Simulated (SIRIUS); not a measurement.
# Ti2C (P-3m1) in SIRIUS: reference runs

Aim: a first look at Ti2C with PBE, on the cell as given.

All numbers are computed with SIRIUS 7.10.0; they aren't measurements. Logs are shortened: lines on timing, memory, paths and dates and some standing lists are left out, and cuts for length are marked. The log counts tension as positive stress, the text compression.

### 1 Starting point

It takes space group P-3m1 (No. 164, trigonal). The conventional cell has a = 3.025 Å, b = 3.025 Å, c = 4.838 Å, α = 90.00°, β = 90.00°, γ = 120.00°. Ti (site symmetry 3m) has 3 C at 2.10 Å as nearest neighbours. Around C (site symmetry -3m) lie 6 Ti at 2.10 Å.

The cell was built by a generator and needn't be a form met in nature.

### 2 Single point, PBE

Input file sirius.json:

```json
{
  "control": {
    "processing_unit": "cpu",
    "verbosity": 2,
    "num_bands_to_print": 22,
    "print_forces": true,
    "print_stress": true
  },
  "parameters": {
    "electronic_structure_method": "pseudopotential",
    "xc_functionals": ["XC_GGA_X_PBE", "XC_GGA_C_PBE"],
    "gk_cutoff": 9.2,
    "pw_cutoff": 18.4,
    "ngridk": [10, 10, 6],
    "shiftk": [0, 0, 0],
    "smearing": "fermi_dirac",
    "smearing_width": 0.0018374661,
    "num_bands": 22,
    "num_mag_dims": 0,
    "num_dft_iter": 100,
    "energy_tol": 1e-08,
    "density_tol": 1e-06
  },
  "iterative_solver": {
    "type": "davidson",
    "min_tolerance": 1e-09,
    "tolerance_scale": [0.1, 0.25]
  },
  "mixer": {
    "type": "anderson",
    "beta": 0.7,
    "max_history": 8
  },
  "settings": {
    "tol_ne": 1e-10,
    "pseudo_grid_cutoff": 6.5
  },
  "unit_cell": {
    "lattice_vectors": [
      [1.0, 0.0, 0.0],
      [-0.499998346916, 0.866024168086, 0.0],
      [0.0, 0.0, 1.599652852396]
    ],
    "lattice_vectors_scale": 5.7157601228,
    "atom_coordinate_units": "lattice",
    "atom_types": ["Ti", "C"],
    "atom_files": {
      "C": "C.json",
      "Ti": "Ti.json"
    },
    "atoms": {
      "Ti": [
        [0.33333, 0.66667, 0.75933],
        [0.66667, 0.33333, 0.24067]
      ],
      "C": [
        [0.0, 0.0, 0.0]
      ]
    }
  }
}
```

Potentials or basis: PseudoDojo 0.4.1 PBE standard (scalar relativistic).

On the command line:

```sh
$ upf_to_json C.upf
$ upf_to_json Ti.upf
$ OMP_NUM_THREADS=1 sirius.scf --input=sirius.json --output=out.json --task=0
```

The log of the run:

```text
[info] SIRIUS version : 7.10.0
[info] number of MPI ranks           : 1
[info] MPI grid                      : 1 1
[info] maximum number of OMP threads : 1
[fft] FFT context for density and potential
[fft] =====================================
[fft]   comm size                             : 1
[fft]   plane wave cutoff                     : 18.4
[fft]   grid size                             : 36 36 60   total : 77760
[fft]   grid limits                           : -17 18   -17 18   -29 30
[fft]   number of G-vectors within the cutoff : 13575
[fft]   local number of G-vectors             : 13575
[fft]   number of G-shells                    : 6990
[fft] FFT context for coarse grid
[fft] =====================================
[fft]   comm size                             : 1
[fft]   plane wave cutoff                     : 18.4
[fft]   grid size                             : 36 36 60   total : 77760
[fft]   grid limits                           : -17 18   -17 18   -29 30
[fft]   number of G-vectors within the cutoff : 13575
[fft]   local number of G-vectors             : 13575
[fft]   number of G-shells                    : 6990
[unit cell] lattice vectors
[unit cell]   a1 :       5.7157601228      0.0000000000      0.0000000000
[unit cell]   a2 :      -2.8578706128      4.9499864053      0.0000000000
[unit cell]   a3 :       0.0000000000      0.0000000000      9.1432319840
[unit cell] reciprocal lattice vectors
[unit cell]   b1 :       1.0992737925      0.6346648273     -0.0000000000
[unit cell]   b2 :       0.0000000000      1.2693338512      0.0000000000
[unit cell]   b3 :       0.0000000000     -0.0000000000      0.6871952192
[unit cell] unit cell volume :       258.68886734 [a.u.^3]
[unit cell] 1/sqrt(omega)    :         0.06217433
[unit cell] MT volume        :         0.00000000 ( 0.00%)
[unit cell] IT volume        :       258.68886734 (100.00%)
[unit cell] number of atom types : 2
[unit cell] type id : 0 symbol : Ti mt_radius :  15.850000 num_atoms : 2
[unit cell] type id : 1 symbol :  C mt_radius :  12.470000 num_atoms : 1
[unit cell] total number of atoms : 3
[unit cell] number of symmetry classes : 2
[unit cell] number of PAW atoms : 0
[unit cell] atom id  type id  class id             position                      vector_field
[unit cell] ------------------------------------------------------------------------------------------
[unit cell]      0        0        0      0.33333   0.66667   0.75933      0.00000   0.00000   0.00000
[unit cell]      1        0        0      0.66667   0.33333   0.24067      0.00000   0.00000   0.00000
[unit cell]      2        1        1      0.00000   0.00000   0.00000      0.00000   0.00000   0.00000
[unit cell] atom id         position (Cartesian, a.u.)
[unit cell] ---------------------------------------------
[unit cell]      0      -0.000022    3.300007    6.942730
[unit cell]      1       2.857912    1.649979    2.200502
[unit cell]      2       0.000000    0.000000    0.000000
[unit cell] class id : 0 atom id : 0 1
[unit cell] class id : 1 atom id : 2
[unit cell] minimum bond length:     3.966350
[unit cell] total number of pseudo wave-functions: 24
[sym] space group number   : 2
[sym] international symbol : P-1
[sym] Hall symbol          : -P 1
[... 316 lines left out ...]
[diagonalize] ik:    1   -1.574520   -1.570955   -0.714920   -0.695690   -0.694679   -0.694115   -0.692907   -0.691666    0.091737    0.336072    0.398460    0.425194    0.445577    0.532838    0.540032    0.552239    0.552460    0.558375    0.605179    0.606498    0.658276    0.749167
[diagonalize] ik:    2   -1.573789   -1.570686   -0.713114   -0.699587   -0.696345   -0.695965   -0.694829   -0.692058    0.105911    0.355776    0.370129    0.424582    0.452193    0.503485    0.527436    0.554986    0.562886    0.573056    0.617050    0.626275    0.678349    0.729812
[diagonalize] ik:    3   -1.572822   -1.570413   -0.710687   -0.704330   -0.700381   -0.697435   -0.696043   -0.692652    0.123693    0.344975    0.381091    0.420666    0.451074    0.480635    0.514877    0.569699    0.584206    0.596805    0.625394    0.642945    0.692238    0.717127
[diagonalize] ik:    4   -1.571935   -1.570293   -0.709264   -0.707428   -0.703195   -0.698567   -0.697557   -0.693180    0.138188    0.329901    0.396127    0.415838    0.444905    0.474275    0.513479    0.594886    0.609327    0.617907    0.630686    0.646241    0.673107    0.699986
[diagonalize] ...
[diagonalize] ik:  299   -1.571138   -1.570703   -0.711446   -0.710334   -0.699563   -0.699029   -0.696337   -0.695332    0.142665    0.331947    0.393473    0.407739    0.475511    0.485978    0.516133    0.553496    0.602886    0.614828    0.625385    0.637153    0.665145    0.729790
[diagonalize] ik:  300   -1.571138   -1.570703   -0.710275   -0.708799   -0.701792   -0.699698   -0.695982   -0.695607    0.143003    0.347413    0.382393    0.394690    0.480667    0.498680    0.515837    0.543300    0.579135    0.621957    0.626618    0.641820    0.692176    0.713422
[diagonalize] ik:  301   -1.571138   -1.570703   -0.710275   -0.708799   -0.701792   -0.699699   -0.695982   -0.695607    0.143003    0.347414    0.382394    0.394691    0.480666    0.498680    0.515835    0.543303    0.579134    0.621957    0.626618    0.641820    0.692175    0.713421
[diagonalize] ik:  302   -1.571138   -1.570703   -0.711446   -0.710333   -0.699563   -0.699030   -0.696337   -0.695332    0.142665    0.331948    0.393475    0.407741    0.475509    0.485978    0.516135    0.553496    0.602885    0.614826    0.625385    0.637152    0.665144    0.729787
[diagonalize] ik:  303   -1.571138   -1.570703   -0.712102   -0.711028   -0.698791   -0.697641   -0.697354   -0.695058    0.142457    0.325846    0.393397    0.421625    0.467982    0.486069    0.506972    0.574967    0.598465    0.619924    0.631022    0.631159    0.646495    0.737833
[find] Charges and magnetic moments
[find] --------------------------------------------------------------------------------
[find] total charge          : 28.000000
[find] Energy
[find] --------------------------------------------------------------------------------
[find] valence_eval_sum               :     -10.26080161
[find] <rho|V^{XC}>                   :     -21.89797622
[find] <rho|E^{XC}>                   :     -19.64040328
[find] <mag|B^{XC}>                   :       0.00000000
[find] <rho|V^{H}>                    :      51.18317370
[find] one-electron contribution      :     -39.54599909 (Ha),     -79.09199817 (Ry)
[find] hartree contribution           :      25.59158685
[find] xc contribution                :     -19.64040328
[find] ewald contribution             :     -91.20604377
[find] PAW contribution               :       0.00000000
[find] smearing (-TS)                 :      -0.00060731
[find] SCF correction                 :      -0.00004347
[find] Total energy                   :    -124.80090276 (Ha),    -249.60180551 (Ry)
[find] Free energy (E-TS)             :    -124.80151006 (Ha),    -249.60302013 (Ry)
[find] band gap (eV)                  :       0.00000000
[find] Efermi                         :       0.50320486
[find] iteration : 13, RMS : 3.903193726368e-07, energy difference : -5.892985655009e-09
[find] Hartree energy of density residual : 2.000614776567e-11
[find] bands are converged : true
[find] iterative solver converged : true
[find] converged after 14 SCF iterations!
[find] Charges and magnetic moments
[find] --------------------------------------------------------------------------------
[find] total charge          : 28.000000
[find] Energy
[find] --------------------------------------------------------------------------------
[find] valence_eval_sum               :     -10.26080161
[find] <rho|V^{XC}>                   :     -21.89797622
[find] <rho|E^{XC}>                   :     -19.64040328
[find] <mag|B^{XC}>                   :       0.00000000
[find] <rho|V^{H}>                    :      51.18317370
[find] one-electron contribution      :     -39.54599909 (Ha),     -79.09199817 (Ry)
[find] hartree contribution           :      25.59158685
[find] xc contribution                :     -19.64040328
[find] ewald contribution             :     -91.20604377
[find] PAW contribution               :       0.00000000
[find] smearing (-TS)                 :      -0.00060731
[find] SCF correction                 :      -0.00004347
[find] Total energy                   :    -124.80090276 (Ha),    -249.60180551 (Ry)
[find] Free energy (E-TS)             :    -124.80151006 (Ha),    -249.60302013 (Ry)
[find] band gap (eV)                  :       0.00000000
[find] Efermi                         :       0.50320486
[ground_state] === stress tensor components [kbar] ===
[ground_state] === stress_kin ===
[ground_state] -38731.866280    0.021572    0.039887
[ground_state]     0.021572-38731.855478   -0.021511
[ground_state]     0.039887   -0.021511-38308.978043
[ground_state] === stress_har ===
[ground_state] -11172.190336    0.038648    0.072195
[ground_state]     0.038648-11172.179619   -0.027477
[ground_state]     0.072195   -0.027477-6761.265281
[ground_state] === stress_ewald ===
[ground_state] 32695.199449    0.105856    0.166918
[ground_state]     0.10585632695.254829   -0.063167
[ground_state]     0.166918   -0.06316738339.332273
[ground_state] === stress_vloc ===
[ground_state] 13727.792159   -0.153847   -0.250015
[ground_state]    -0.15384713727.716861    0.097602
[ground_state]    -0.250015    0.097602 3385.686162
[ground_state] === stress_xc ===
[ground_state]  2824.117418    0.000602    0.000756
[ground_state]     0.000602 2824.117920   -0.000310
[ground_state]     0.000756   -0.000310 2829.057004
[ground_state] === stress_core ===
[ground_state]  3926.103374   -0.000259   -0.000292
[ground_state]    -0.000259 3926.103138    0.000158
[ground_state]    -0.000292    0.000158 3922.901234
[ground_state] === stress_nonloc ===
[ground_state] -3333.611787   -0.009483   -0.014765
[ground_state]    -0.009483-3333.617783    0.007385
[ground_state]    -0.014765    0.007385-3471.191709
[ground_state] === stress_us_nl ===
[ground_state] -3333.611787   -0.009483   -0.014765
[ground_state]    -0.009483-3333.617783    0.007385
[ground_state]    -0.014765    0.007385-3471.191709
[ground_state] === stress_total ===
[ground_state]   -64.456002    0.003089    0.014683
[ground_state]     0.003089  -64.460132   -0.007322
[ground_state]     0.014683   -0.007322  -64.458362
[ground_state] ==== total Forces in Ha/bohr =====
[ground_state] atom:    0, force:       0.0000038     -0.0000020     -0.0000904
[ground_state] atom:    1, force:      -0.0000038      0.0000020      0.0000904
[ground_state] atom:    2, force:       0.0000000      0.0000000      0.0000000
[ground_state] ==== ultrasoft contribution from Qij =====
[ground_state] atom:    0, force:       0.0000000      0.0000000      0.0000000
[ground_state] atom:    1, force:       0.0000000      0.0000000      0.0000000
[ground_state] atom:    2, force:       0.0000000      0.0000000      0.0000000
[ground_state] ==== non-local contribution from Beta-projector =====
[ground_state] atom:    0, force:      -0.0000029      0.0000013      0.0726536
[ground_state] atom:    1, force:       0.0000029     -0.0000013     -0.0726536
[ground_state] atom:    2, force:       0.0000000      0.0000000      0.0000000
[ground_state] ==== contribution from local potential =====
[ground_state] atom:    0, force:      -0.0000415      0.0000213      4.9414439
[ground_state] atom:    1, force:       0.0000415     -0.0000213     -4.9414439
[ground_state] atom:    2, force:       0.0000000      0.0000000      0.0000000
[ground_state] ==== contribution from core density =====
[ground_state] atom:    0, force:       0.0000001     -0.0000001     -0.0031881
[ground_state] atom:    1, force:      -0.0000001      0.0000001      0.0031881
[ground_state] atom:    2, force:       0.0000000      0.0000000      0.0000000
[ground_state] ==== Ewald forces from ions =====
[ground_state] atom:    0, force:       0.0000480     -0.0000246     -5.0110035
[ground_state] atom:    1, force:      -0.0000480      0.0000246      5.0110035
[ground_state] atom:    2, force:       0.0000000      0.0000000      0.0000000
[~DFT_ground_state] local op. applied: 236537
[~DFT_ground_state] evp. work count: 47690.2
[~DFT_ground_state] number of iterative solver steps: 13649
```

It took 8.6 min on 1 thread of Arm Neoverse V2, shared host; peak memory 2 GiB.

Results:

```
Free energy            : -3396.0221 eV
Pressure               : 6.4 GPa
Largest force          : 0.005 eV/Å
Band gap on the k mesh : none (metal or under the smearing width)
```

Forces in eV/Å, atoms in the order of the input:
```
Ti   0.000  0.000 -0.005
Ti   0.000  0.000  0.005
C    0.000  0.000  0.000
```
